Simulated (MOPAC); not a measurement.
**PM7 on HfTe2: a test of settings**

Aim: start from a run with usual settings and see what each changed setting does to the results.

Computed with MOPAC 23.2.5 (PM7, atoms fixed, no spin polarisation, unless a step's input says otherwise).

3 further runs of the same task are left out: 2 that didn't finish, 1 set aside as unsound or not needed. Runs told in other sessions of the task aren't counted.

## 1. The structure to begin with

Symmetry: P-3m1, No. 164, trigonal system. Conventional cell: a = 3.974 Å, b = 3.974 Å, c = 6.760 Å, α = 90.00°, β = 90.00°, γ = 120.00°. Hf (site symmetry -3m) is surrounded by 6 Te at 2.88 Å. Te (site symmetry 3m) is surrounded by 3 Hf at 2.88 Å.

Coordinates:

```cif
data_structure
_symmetry_space_group_name_H-M 'P 1'
_symmetry_Int_Tables_number 1
_cell_length_a 3.9743
_cell_length_b 3.9743
_cell_length_c 6.7601
_cell_angle_alpha 90.000
_cell_angle_beta 90.000
_cell_angle_gamma 120.000
_cell_volume 92.47
loop_
_atom_site_label
_atom_site_type_symbol
_atom_site_fract_x
_atom_site_fract_y
_atom_site_fract_z
_atom_site_occupancy
Hf1 Hf 0.00000 0.00000 0.00000 1
Te1 Te 0.33333 0.66667 0.25810 1
Te2 Te 0.66667 0.33333 0.74190 1
```

The structure type (1T (CdI2) bulk) is imposed and need not be the compound's stable one.

## 2. The reference run

The gap of PM6 and PM7 is a difference of Hartree-Fock-like orbital energies, with no screening; it often comes out too large, and it hangs on the parameters.

Input file run.mop:

```
PM7 1SCF GRADIENTS AUX(PRECISION=6) THREADS=1
crystal as a cluster of 3x3x2 conventional cells

Hf 0.000000 1 0.000000 1 0.000000 1
Te -0.000000 1 2.294567 1 1.744746 1
Te 1.987153 1 1.147283 1 5.015332 1
Hf 0.000000 1 0.000000 1 6.760078 1
Te -0.000000 1 2.294567 1 8.504824 1
Te 1.987153 1 1.147283 1 11.775410 1
Hf -1.987153 1 3.441850 1 0.000000 1
Te -1.987153 1 5.736417 1 1.744746 1
Te -0.000000 1 4.589134 1 5.015332 1
Hf -1.987153 1 3.441850 1 6.760078 1
Te -1.987153 1 5.736417 1 8.504824 1
Te -0.000000 1 4.589134 1 11.775410 1
Hf 7.948613 1 6.883701 1 0.000000 1
Te -3.974307 1 9.178268 1 1.744746 1
Te -1.987153 1 8.030984 1 5.015332 1
Hf 7.948613 1 6.883701 1 6.760078 1
Te -3.974307 1 9.178268 1 8.504824 1
Te -1.987153 1 8.030984 1 11.775410 1
Hf 3.974307 1 0.000000 1 0.000000 1
Te 3.974307 1 2.294567 1 1.744746 1
Te 5.961460 1 1.147283 1 5.015332 1
Hf 3.974307 1 0.000000 1 6.760078 1
Te 3.974307 1 2.294567 1 8.504824 1
Te 5.961460 1 1.147283 1 11.775410 1
Hf 1.987153 1 3.441850 1 0.000000 1
Te 1.987153 1 5.736417 1 1.744746 1
Te 3.974307 1 4.589134 1 5.015332 1
Hf 1.987153 1 3.441850 1 6.760078 1
Te 1.987153 1 5.736417 1 8.504824 1
Te 3.974307 1 4.589134 1 11.775410 1
Hf -0.000000 1 6.883701 1 0.000000 1
Te 0.000000 1 9.178268 1 1.744746 1
Te 1.987153 1 8.030984 1 5.015332 1
Hf -0.000000 1 6.883701 1 6.760078 1
Te 0.000000 1 9.178268 1 8.504824 1
Te 1.987153 1 8.030984 1 11.775410 1
Hf 7.948613 1 0.000000 1 0.000000 1
Te 7.948613 1 2.294567 1 1.744746 1
Te 9.935766 1 1.147283 1 5.015332 1
Hf 7.948613 1 0.000000 1 6.760078 1
Te 7.948613 1 2.294567 1 8.504824 1
Te 9.935766 1 1.147283 1 11.775410 1
Hf 5.961460 1 3.441850 1 0.000000 1
Te 5.961460 1 5.736417 1 1.744746 1
Te 7.948613 1 4.589134 1 5.015332 1
Hf 5.961460 1 3.441850 1 6.760078 1
Te 5.961460 1 5.736417 1 8.504824 1
Te 7.948613 1 4.589134 1 11.775410 1
Hf 3.974307 1 6.883701 1 0.000000 1
Te 3.974307 1 9.178268 1 1.744746 1
Te 5.961460 1 8.030984 1 5.015332 1
Hf 3.974307 1 6.883701 1 6.760078 1
Te 3.974307 1 9.178268 1 8.504824 1
Te 5.961460 1 8.030984 1 11.775410 1
Tv 11.922920 1 0.000000 1 0.000000 1
Tv -5.961460 1 10.325551 1 0.000000 1
Tv 0.000000 1 0.000000 1 13.520156 1
```

The run is started by

```
> mopac run.mop
```

Output:

```text
be used
 *  1SCF       - DO 1 SCF AND THEN STOP
 *  THREADS=1  - MULTI-THREADING NOT USED
 *  T=         - A TIME OF 172800.0 SECONDS REQUESTED
 *  DUMP=N     - RESTART FILE WRITTEN EVERY 7200.0 SECONDS REQUESTED
 *  AUX        - OUTPUT AUXILIARY INFORMATION
 *  GRADIENTS  - ALL GRADIENTS TO BE PRINTED
 *******************************************************************************
PM7 1SCF GRADIENTS AUX(PRECISION=6) THREADS=1
 crystal as a cluster of 3x3x2 conventional cells

   ATOM   CHEMICAL          X               Y               Z
  NUMBER   SYMBOL      (ANGSTROMS)     (ANGSTROMS)     (ANGSTROMS)

     1      Hf          0.00000000  *   0.00000000  *   0.00000000  *
     2      Te         -0.00000000  *   2.29456700  *   1.74474600  *
     3      Te          1.98715300  *   1.14728300  *   5.01533200  *
[... 53 lines of this table left out ...]
    57      Tv          0.00000000  *   0.00000000  *  13.52015600  *

                   THE SYSTEM IS A SOLID

                UNIT CELL TRANSLATION VECTORS

              X                Y              Z
    T1 =    11.9229200      0.0000000      0.0000000
    T2 =    -5.9614600     10.3255510      0.0000000
    T3 =     0.0000000      0.0000000     13.5201560

          CARTESIAN COORDINATES

    NO.       ATOM           X           Y           Z

     1        Hf          0.0000      0.0000      0.0000
     2        Te         -0.0000      2.2946      1.7447
     3        Te          1.9872      1.1473      5.0153
[... 50 lines of this table left out ...]
    54        Te          5.9615      8.0310     11.7754

 General Reference for PM7:
 "Optimization of Parameters for Semiempirical Methods VI: More Modifications to the
 NDDO Approximations and Re-optimization of Parameters", J. J. P. Stewart, J. Mol. Mod., 1:32, 19 (2013)

           Empirical Formula: Hf18 Te36  =    54 atoms

      RHF CALCULATION, NO. OF DOUBLY OCCUPIED LEVELS = 144

                   THE SYSTEM IS A SOLID

                UNIT CELL TRANSLATION VECTORS

              X                Y              Z
    T1 =    11.9229200      0.0000000      0.0000000
    T2 =    -5.9614600     10.3255510      0.0000000
    T3 =     0.0000000      0.0000000     13.5201560

 -------------------------------------------------------------------------------
 PM7 1SCF GRADIENTS AUX(PRECISION=6) THREADS=1
 crystal as a cluster of 3x3x2 conventional cells

     1SCF WAS SPECIFIED, SO BFGS WAS NOT USED
     SCF FIELD WAS ACHIEVED

                              PM7 CALCULATION
                                                       MOPAC v23.2.5 Linux

          FINAL HEAT OF FORMATION =      -2800.86198 KCAL/MOL =  -11718.80653 KJ/MOL
          H.o.F. per unit cell    =       -155.60344 KCAL, for 18 unit cells, unit cell = Hf1 Te2

          GRADIENT NORM           =       2721.21424          =       370.31035 PER ATOM
          IONIZATION POTENTIAL    =          6.008042 EV
          HOMO LUMO ENERGIES (EV) =         -6.008 -4.238
          NO. OF FILLED LEVELS    =        144
          MOLECULAR WEIGHT        =       7806.4200         POINT GROUP:  C1

          VOLUME OF UNIT CELL     =       1664.476 CUBIC ANGSTROMS

          DENSITY                 =          7.788 GRAMS/CC
                              A   =         11.923 ANGSTROMS
                              B   =         11.923 ANGSTROMS
                              C   =         13.520 ANGSTROMS
                            ALPHA =         90.000 DEGREES
                            BETA  =         90.000 DEGREES
                            GAMMA =        120.000 DEGREES

           Pressure required to constrain translation vectors
           Tv(  55)  Pressure: -50.95 GPa
           Tv(  56)  Pressure: -50.95 GPa
           Tv(  57)  Pressure: -97.62 GPa

           Stress tensor in GPa using Voigt notation (xx, yy, zz, yz, xz, xy):
               50.949    50.947    50.500    -0.001     0.000     0.001

          SCF CALCULATIONS        =          1

          WALL-CLOCK TIME         =      4.539 SECONDS
          COMPUTATION TIME        =      4.540 SECONDS

          LARGEST ATOMIC GRADIENTS

          Atom     Label                     Cartesian Gradients           Cartesian Coordinates       |Gradient|
                                           X          Y          Z        X          Y          Z

[... 6 lines left out ...]
       FINAL  POINT  AND  DERIVATIVES
[... 147 lines left out ...]
    146         49 Hf    CARTESIAN Y     6.883701     -0.010315  KCAL/ANGSTROM
    147         49 Hf    CARTESIAN Z     0.000000     -0.011776  KCAL/ANGSTROM
    148         50 Te    CARTESIAN X     3.974307      0.046298  KCAL/ANGSTROM
    149         50 Te    CARTESIAN Y     9.178268      0.025258  KCAL/ANGSTROM
    150         50 Te    CARTESIAN Z     1.744746    191.780691  KCAL/ANGSTROM
    151         51 Te    CARTESIAN X     5.961460     -0.008487  KCAL/ANGSTROM
    152         51 Te    CARTESIAN Y     8.030984      0.021405  KCAL/ANGSTROM
    153         51 Te    CARTESIAN Z     5.015332   -191.785204  KCAL/ANGSTROM
    154         52 Hf    CARTESIAN X     3.974307     -0.001173  KCAL/ANGSTROM
    155         52 Hf    CARTESIAN Y     6.883701     -0.012039  KCAL/ANGSTROM
    156         52 Hf    CARTESIAN Z     6.760078      0.005569  KCAL/ANGSTROM
    157         53 Te    CARTESIAN X     3.974307      0.046522  KCAL/ANGSTROM
    158         53 Te    CARTESIAN Y     9.178268      0.025203  KCAL/ANGSTROM
    159         53 Te    CARTESIAN Z     8.504824    191.780833  KCAL/ANGSTROM
    160         54 Te    CARTESIAN X     5.961460     -0.005259  KCAL/ANGSTROM
    161         54 Te    CARTESIAN Y     8.030984      0.019672  KCAL/ANGSTROM
    162         54 Te    CARTESIAN Z    11.775410   -191.767670  KCAL/ANGSTROM
    163         55 Tv    CARTESIAN X    11.922920   1023.723315  KCAL/ANGSTROM
    164         55 Tv    CARTESIAN Y     0.000000    591.064792  KCAL/ANGSTROM
    165         55 Tv    CARTESIAN Z     0.000000    383.547520  KCAL/ANGSTROM
    166         56 Tv    CARTESIAN X    -5.961460     -0.031049  KCAL/ANGSTROM
    167         56 Tv    CARTESIAN Y    10.325551   1182.070593  KCAL/ANGSTROM
    168         56 Tv    CARTESIAN Z     0.000000   -383.553787  KCAL/ANGSTROM
    169         57 Tv    CARTESIAN X     0.000000     -0.054773  KCAL/ANGSTROM
    170         57 Tv    CARTESIAN Y     0.000000      0.009450  KCAL/ANGSTROM
    171         57 Tv    CARTESIAN Z    13.520156   1729.803611  KCAL/ANGSTROM

   ATOM   CHEMICAL          X               Y               Z
  NUMBER   SYMBOL      (ANGSTROMS)     (ANGSTROMS)     (ANGSTROMS)

     1      Hf          0.00000000  *   0.00000000  *   0.00000000  *
     2      Te         -0.00000000  *   2.29456700  *   1.74474600  *
     3      Te          1.98715300  *   1.14728300  *   5.01533200  *
[... 53 lines of this table left out ...]
    57      Tv          0.00000000  *   0.00000000  *  13.52015600  *

                             CARTESIAN COORDINATES

   1   Hf        0.000000000     0.000000000     0.000000000
   2   Te       -0.000000000     2.294567000     1.744746000
   3   Te        1.987153000     1.147283000     5.015332000
[... 50 lines of this table left out ...]
  54   Te        5.961460000     8.030984000    11.775410000

           Empirical Formula: Hf18 Te36  =    54 atoms

                  EIGENVALUES
 -49.48894 -49.48888 -49.48833 -49.48814 -49.48785 -49.48766 -49.32228 -49.32222
 -49.32168 -49.32150 -49.32121 -49.32101 -47.61139 -47.61105 -47.61101 -47.61086
 -47.57039 -47.57005 -47.57000 -47.56984 -45.76823 -45.42205 -43.82537 -43.74476
[... 35 lines of this table left out ...]
  41.62623  41.62628

              NET ATOMIC CHARGES AND DIPOLE CONTRIBUTIONS

  ATOM NO.   TYPE          CHARGE      No. of ELECS.   s-Pop       p-Pop       d-Pop
    1         Hf          -0.937059        4.9371     1.80495     0.05487     3.07724
    2         Te           0.468638        5.5314     1.88926     3.64210
    3         Te           0.468548        5.5315     1.88926     3.64219
[... 50 lines of this table left out ...]
   54         Te           0.468731        5.5313     1.88927     3.64200

          ATOMIC ORBITAL ELECTRON POPULATIONS

     Atom    s        px        py        pz      x^2-y^2     xz        z^2       yz        xy
    1 Hf   1.80495   0.01607   0.01607   0.02274   0.54278   0.67701   0.63768   0.67692   0.54285
    2 Te   1.88926   1.10270   1.10217   1.43723
    3 Te   1.88926   1.10264   1.10239   1.43717
[... 50 lines of this table left out ...]
   54 Te   1.88927   1.10213   1.10259   1.43728

 **********************
 *                    *
 * JOB ENDED NORMALLY *
 *                    *
 **********************

 TOTAL JOB TIME:             4.57 SECONDS

 == MOPAC DONE ==
```

It took 4.7 s on 1 thread of Arm Neoverse V2, shared host; peak memory 0.031 GiB.

Gap 1.77 eV. The 54 atoms of the cluster fold only a few k-points onto the zone centre, so gap and energy may not be converged in the cluster's size. The state is unphysical (charges of Te +0.47, Hf -0.94), so these numbers say nothing of the crystal.

## 3. Change: method = MNDOD

run.mop, as its differences from that of step 2:

```diff
@@ -1,2 +1,2 @@
-PM7 1SCF GRADIENTS AUX(PRECISION=6) THREADS=1
+MNDOD 1SCF GRADIENTS AUX(PRECISION=6) THREADS=1
 crystal as a cluster of 3x3x2 conventional cells
```

The run is started by

```
> mopac run.mop
```

Output:

```text
[... start of the log left out ...]
    46        Hf          5.9615      3.4419      6.7601
    47        Te          5.9615      5.7364      8.5048
    48        Te          7.9486      4.5891     11.7754
    49        Hf          3.9743      6.8837      0.0000
    50        Te          3.9743      9.1783      1.7447
    51        Te          5.9615      8.0310      5.0153
    52        Hf          3.9743      6.8837      6.7601
    53        Te          3.9743      9.1783      8.5048
    54        Te          5.9615      8.0310     11.7754

 DATA ARE NOT AVAILABLE FOR ELEMENT NO. 52
 DATA ARE NOT AVAILABLE FOR ELEMENT NO. 72

          SOME ELEMENTS HAVE BEEN SPECIFIED FOR WHICH
          NO PARAMETERS ARE AVAILABLE.  CALCULATION STOPPED.

          Parameters for some elements are missing

           Empirical Formula: Hf18 Te36  =    54 atoms

 ******************************************************************************
 *                                                                            *
 *     Error and normal termination messages reported in this calculation     *
 *                                                                            *
 * Parameters for some elements are missing                                   *
 * JOB ENDED NORMALLY                                                         *
 *                                                                            *
 ******************************************************************************

 TOTAL JOB TIME:             0.00 SECONDS

 == MOPAC DONE ==
```

It took 0.03 s on 1 thread of Arm Neoverse V2, shared host; peak memory 0.014 GiB.

The program refused the job: «Parameters for some elements are missing».

## 4. Change: method = RM1

run.mop, as its differences from that of step 3:

```diff
@@ -1,2 +1,2 @@
-MNDOD 1SCF GRADIENTS AUX(PRECISION=6) THREADS=1
+RM1 1SCF GRADIENTS AUX(PRECISION=6) THREADS=1
 crystal as a cluster of 3x3x2 conventional cells
```

The run is started by

```
> mopac run.mop
```

Output:

```text
[... start of the log left out ...]
    46        Hf          5.9615      3.4419      6.7601
    47        Te          5.9615      5.7364      8.5048
    48        Te          7.9486      4.5891     11.7754
    49        Hf          3.9743      6.8837      0.0000
    50        Te          3.9743      9.1783      1.7447
    51        Te          5.9615      8.0310      5.0153
    52        Hf          3.9743      6.8837      6.7601
    53        Te          3.9743      9.1783      8.5048
    54        Te          5.9615      8.0310     11.7754

 DATA ARE NOT AVAILABLE FOR ELEMENT NO. 52
 DATA ARE NOT AVAILABLE FOR ELEMENT NO. 72

          SOME ELEMENTS HAVE BEEN SPECIFIED FOR WHICH
          NO PARAMETERS ARE AVAILABLE.  CALCULATION STOPPED.

          Parameters for some elements are missing

           Empirical Formula: Hf18 Te36  =    54 atoms

 ******************************************************************************
 *                                                                            *
 *     Error and normal termination messages reported in this calculation     *
 *                                                                            *
 * Parameters for some elements are missing                                   *
 * JOB ENDED NORMALLY                                                         *
 *                                                                            *
 ******************************************************************************

 TOTAL JOB TIME:             0.00 SECONDS

 == MOPAC DONE ==
```

Wall time 0.03 s (1 thread of Arm Neoverse V2, shared host); peak memory 0.014 GiB.

The program refused the job: «Parameters for some elements are missing».

## 5. Change: CUTOFP = 10

run.mop, as its differences from that of step 4:

```diff
@@ -1,2 +1,2 @@
-RM1 1SCF GRADIENTS AUX(PRECISION=6) THREADS=1
+PM7 1SCF CUTOFP=10 GRADIENTS AUX(PRECISION=6) THREADS=1
 crystal as a cluster of 3x3x2 conventional cells
```

The run is started by

```
> mopac run.mop
```

Output, shortened:

```text
[...]
           Empirical Formula: Hf18 Te36  =    54 atoms
[...]
     SCF FIELD WAS ACHIEVED
[...]
                                                       MOPAC v23.2.5 Linux
          FINAL HEAT OF FORMATION =      -2893.30649 KCAL/MOL =  -12105.59434 KJ/MOL
          H.o.F. per unit cell    =       -160.73925 KCAL, for 18 unit cells, unit cell = Hf1 Te2
          GRADIENT NORM           =       2743.44868          =       373.33608 PER ATOM
          IONIZATION POTENTIAL    =          6.382954 EV
          HOMO LUMO ENERGIES (EV) =         -6.383 -4.520
          NO. OF FILLED LEVELS    =        144
          MOLECULAR WEIGHT        =       7806.4200         POINT GROUP:  C1
          VOLUME OF UNIT CELL     =       1664.476 CUBIC ANGSTROMS
          DENSITY                 =          7.788 GRAMS/CC
                              A   =         11.923 ANGSTROMS
                              B   =         11.923 ANGSTROMS
                              C   =         13.520 ANGSTROMS
[...]
              NET ATOMIC CHARGES AND DIPOLE CONTRIBUTIONS
  ATOM NO.   TYPE          CHARGE      No. of ELECS.   s-Pop       p-Pop       d-Pop
    1         Hf          -1.015910        5.0159     1.82226     0.05480     3.13885
    2         Te           0.508112        5.4919     1.88934     3.60255
    3         Te           0.507975        5.4920     1.88933     3.60269
    4         Hf          -1.015910        5.0159     1.82226     0.05480     3.13885
    5         Te           0.508112        5.4919     1.88934     3.60255
    6         Te           0.507975        5.4920     1.88933     3.60269
    7         Hf          -1.016415        5.0164     1.82267     0.05479     3.13895
    8         Te           0.508206        5.4918     1.88934     3.60245
    9         Te           0.508141        5.4919     1.88934     3.60252
   10         Hf          -1.016415        5.0164     1.82267     0.05479     3.13895
   11         Te           0.508206        5.4918     1.88934     3.60245
   12         Te           0.508141        5.4919     1.88934     3.60252
[...]
 * JOB ENDED NORMALLY *
[...]
```

It took 3.2 s on 1 thread of Arm Neoverse V2, shared host; peak memory 0.029 GiB.

Against the reference run the gap moves by +0.09 eV and the energy by -74.2 meV/atom. The state is unphysical (charges of Te +0.51, Hf -1.02), so these numbers say nothing of the crystal.

## 6. Change: CUTOFP = 40

run.mop, as its differences from that of step 5:

```diff
@@ -1,2 +1,2 @@
-PM7 1SCF CUTOFP=10 GRADIENTS AUX(PRECISION=6) THREADS=1
+PM7 1SCF CUTOFP=40 GRADIENTS AUX(PRECISION=6) THREADS=1
 crystal as a cluster of 3x3x2 conventional cells
```

The run is started by

```
> mopac run.mop
```

Output, shortened:

```text
[...]
           Empirical Formula: Hf18 Te36  =    54 atoms
[...]
     SCF FIELD WAS ACHIEVED
[...]
                                                       MOPAC v23.2.5 Linux
          FINAL HEAT OF FORMATION =      -2795.96872 KCAL/MOL =  -11698.33313 KJ/MOL
          H.o.F. per unit cell    =       -155.33160 KCAL, for 18 unit cells, unit cell = Hf1 Te2
          GRADIENT NORM           =       2727.49687          =       371.16531 PER ATOM
          IONIZATION POTENTIAL    =          5.984653 EV
          HOMO LUMO ENERGIES (EV) =         -5.985 -4.241
          NO. OF FILLED LEVELS    =        144
          MOLECULAR WEIGHT        =       7806.4200         POINT GROUP:  C1
          VOLUME OF UNIT CELL     =       1664.476 CUBIC ANGSTROMS
          DENSITY                 =          7.788 GRAMS/CC
                              A   =         11.923 ANGSTROMS
                              B   =         11.923 ANGSTROMS
                              C   =         13.520 ANGSTROMS
[...]
              NET ATOMIC CHARGES AND DIPOLE CONTRIBUTIONS
  ATOM NO.   TYPE          CHARGE      No. of ELECS.   s-Pop       p-Pop       d-Pop
    1         Hf          -0.932772        4.9328     1.80394     0.05488     3.07396
    2         Te           0.466491        5.5335     1.88926     3.64425
    3         Te           0.466403        5.5336     1.88926     3.64434
    4         Hf          -0.932773        4.9328     1.80394     0.05488     3.07396
    5         Te           0.466491        5.5335     1.88926     3.64425
    6         Te           0.466402        5.5336     1.88926     3.64434
    7         Hf          -0.933297        4.9333     1.80433     0.05488     3.07409
    8         Te           0.466684        5.5333     1.88926     3.64405
    9         Te           0.466635        5.5334     1.88926     3.64410
   10         Hf          -0.933298        4.9333     1.80433     0.05488     3.07409
   11         Te           0.466685        5.5333     1.88926     3.64405
   12         Te           0.466634        5.5334     1.88926     3.64411
[...]
 * JOB ENDED NORMALLY *
[...]
```

Run time: 5.2 s. Hardware: 1 thread of Arm Neoverse V2, shared host; peak memory 0.034 GiB.

Against the reference run the gap moves by -0.03 eV and the energy by +3.9 meV/atom. The state is unphysical (charges of Te +0.47, Hf -0.93), so these numbers say nothing of the crystal.

(Part 1 of 2 ends here.)
